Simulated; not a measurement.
# Two states of LiTiO$_{2}$

```
CELL_PARAMETERS angstrom
2.77865 4.81276 0.00000
-1.38932 2.40638 0.00000
0.00000 -1.60425 4.70203
ATOMIC_POSITIONS crystal
Li 0.00000 0.00000 0.00000
Li 0.50000 0.00000 0.00000
Ti 0.25000 0.50000 0.50000
Ti 0.75000 0.50000 0.50000
O 0.11875 0.23750 0.71250
O 0.61875 0.23750 0.71250
O 0.38125 0.76250 0.28750
O 0.88125 0.76250 0.28750
```

Level: r2SCAN; 500 eV; 7×7×7 Γ-centred mesh; fermi-dirac occupations (width 0.0842 eV); the program, fixed geometry.

State A: Ti3 up, Ti4 up (collinear spin). State B: no moments (no spin polarisation).

**Question.** Compare the two self-consistent states.

**Answer.** State A is lower by 7.2 meV an atom at zero smearing; in free energy at this smearing B lies +5.0 meV an atom from A. So small a gap isn't resolved on this mesh where a state is a metal.

```tsv
state	free energy (meV/atom)	largest moment in a small sphere (μB)	net moment (μB/cell)	gap on mesh (eV)	pressure (GPa)	largest force (eV/Å)
A	0.0	0.44	1.50	metal	59.5	5.38
B	5.0	0.00	0.00	metal	58.3	5.60
```

Origin: a known structure type with other elements, at an estimated volume, so it need not be a known compound. Caveats: the k mesh is coarse if the cell is a metal; atoms or cell far from equilibrium; correlation that this level lacks may open a gap in such a compound.

Timing: of two timed runs behind this (inputs of 8 atoms), the shorter took 72 s of wall time and the longer 4.3 min, on one thread (processor not recorded). The program was a development build.
